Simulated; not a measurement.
**Zr, omega (AlB2-type): geometry optimisation**

Theory: DFT, RPBE, plane waves (420 eV) with PAW, scalar-relativistic. (PAW data from PBE, frozen cores regenerated.)

k-point mesh 7×7×10, Fermi-Dirac smearing 0.1 eV, no spin polarisation. Cell and atoms relax.

Starting structure:

```xyz
3
Lattice="5.0860 0.0000 0.0000 -2.5430 4.4046 0.0000 0.0000 0.0000 3.1177" Properties=species:S:1:pos:R:3 pbc="T T T"
Zr    0.0000    0.0000    0.0000
Zr    0.0000    2.9364    1.5589
Zr    2.5430    1.4682    1.5589
```

**Question.** What cell does the relaxation end in?

**Answer.** P6/mmm with a = 5.089 Å, c = 3.168 Å (c/a = 0.623); 23.68 Å³ per atom against 23.28 at the start (1.7 %).

**Question.** How much energy does the relaxation gain?

**Answer.** 3.8 meV per atom.

Cost: the RPBE relaxation behind this (3 atoms in its input) took 7.6 s of wall time on 2 threads of Intel Xeon Platinum 8488C (Sapphire Rapids). The host was shared, so the time is rough. The program was a development build.
